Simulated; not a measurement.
# Kick test of a cell of SmH3

The structure comes from a generated guess, relaxed at this level; another structure or a mixture of phases may lie lower.

These are results of an electronic-structure code, DFT PBE, scalar-relativistic, plane waves, PAW, and for the lanthanide a 4f-in-core norm-conserving potential, not measurements. Plane waves to 690 eV, a k mesh through Γ of 8×8×8 on the computed 8-atom cell and Gaussian smearing (0.01 eV); no spin polarisation.

The cell below (8 atoms, space group Pm-3n (No. 223)) is relaxed within its symmetry.

```cif
data_structure
_symmetry_space_group_name_H-M 'P 1'
_symmetry_Int_Tables_number 1
_cell_length_a 4.2428
_cell_length_b 4.2428
_cell_length_c 4.2428
_cell_angle_alpha 90.000
_cell_angle_beta 90.000
_cell_angle_gamma 90.000
_cell_volume 76.37
loop_
_atom_site_label
_atom_site_type_symbol
_atom_site_fract_x
_atom_site_fract_y
_atom_site_fract_z
_atom_site_occupancy
Sm1 Sm 0.00000 0.00000 0.00000 1
Sm2 Sm 0.50000 0.50000 0.50000 1
H1 H 0.25000 0.50000 0.00000 1
H2 H 0.75000 0.50000 0.00000 1
H3 H 0.00000 0.25000 0.50000 1
H4 H 0.00000 0.75000 0.50000 1
H5 H 0.50000 0.00000 0.25000 1
H6 H 0.50000 0.00000 0.75000 1
```

For the test it was strained at random (σ = 1.5 % a component), the atoms were moved at random (σ = 0.10 Å), and all was relaxed again on a coarse 6×6×6 mesh (in the run’s order of axes) with 0.20 eV smearing, with no symmetry imposed.

Question: Does it come back?

Answer: It returns, within 1 meV/atom of the unmoved cell on that mesh and with the same symmetry when read at 0.1 Å. No instability shows in this cell; modes of other wave vectors, which need another repeat, aren't tested.

The lanthanide is trivalent by construction, without f bands, f moments or other valences.

Wall-clock times with 8 atoms in the input, where recorded: PBE single point, 2.8 s; PBE cell relaxation (2 runs), 24 s to 2 min each. They ran on one thread of Intel Xeon Platinum 8488C (Sapphire Rapids). Launch command: `dft run input.yaml --threads 1 --pin off --max-ram 2816MiB --backend cpu --events-out ev --progress --plain --runs-dir out`. The times give a sense of scale, and aren't a controlled comparison. The hosts were shared, so the times are rough. The program was a development build.
